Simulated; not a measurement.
Theory: DFT PBE, scalar-relativistic, plane waves, PAW. Cutoff 420 eV, Γ-centred meshes of about 0.25 Å⁻¹ or finer for metals and 0.3 Å⁻¹ for insulators (2π included), Gaussian smearing. No spin polarisation.

Temperature and zero-point effects are left out.

Two relaxed structures of Sn₄AsSe:

A. Space group P4mm (No. 99), tetragonal, a = 4.318 Å, c = 8.674 Å. Sn on a site of symmetry 2mm is surrounded by 4 Sn at 3.05 Å, 2 As at 3.36 Å, 2 Sn at 3.61 Å, 2 Se at 3.62 Å and 2 Sn at 3.87 Å; Sn on a site of symmetry 4mm is surrounded by 1 As at 2.89 Å, 4 Se at 3.07 Å and 8 Sn at 3.87–3.99 Å; Sn on a second site of symmetry 4mm has 1 Se at 2.87 Å, 4 As at 3.07 Å and 4 Sn at 3.61 Å; As has 1 Sn at 2.89 Å, 4 Sn at 3.07 Å and 4 Sn at 3.36 Å; Se has 1 Sn at 2.87 Å, 4 Sn at 3.07 Å and 4 Sn at 3.62 Å.

B. Space group P-3m1 (No. 164), trigonal, a = 4.055 Å, c = 11.508 Å. Sn on its first site has 3 Se at 2.98 Å and 3 Sn at 3.22 Å; Sn on its second site is surrounded by 3 As at 2.89 Å and 3 Sn at 3.22 Å; around As lie 6 Sn at 2.89 Å; Se is surrounded by 6 Sn at 2.98 Å.

Question: Which form is favoured at zero pressure, and by what margin per atom?

Answer: B is lower, by 39 meV/atom. A has space group P4mm (No. 99), 27.0 Å³/atom and no gap on its mesh; B has space group P-3m1 (No. 164), 27.3 Å³/atom and no gap. Counting As or Se atoms around Sn (for each partner element, those within 1.25 times its shortest distance or 1.15 times the sum of covalent radii, where it is the nearest in units of that sum or under 1.3; the shortest distance is added where it is long for a bond; a slash parts the counts of unlike sites), A has Sn 2 from 3.4 Å/5 and B has Sn 3. Both come from trial cells of a structure search, whose lowest cell (Pm, 28.1 Å³/atom) lies 43 meV/atom below the lower of the two.

In P4mm, P-3m1 an odd number of electrons in the primitive cell allows no gap without spin; a larger cell or a magnetic state could open one. Cells relaxed within their symmetry can be saddle points. Some types were kept out of the candidates beforehand, so the set may lack a known form.

Run times: 3 of the runs behind this (PBE cell relaxation; inputs of 6 atoms) needed 2.1 to 3.1 min of wall time each, on 1 to 4 threads of Arm Neoverse V2. Launch command of the longest: `dft run input.yaml --threads 1 --pin off --max-ram 2560MiB --backend cpu --events-out ev --progress --plain --runs-dir out`. The hosts were shared with other jobs. The program was a development build.
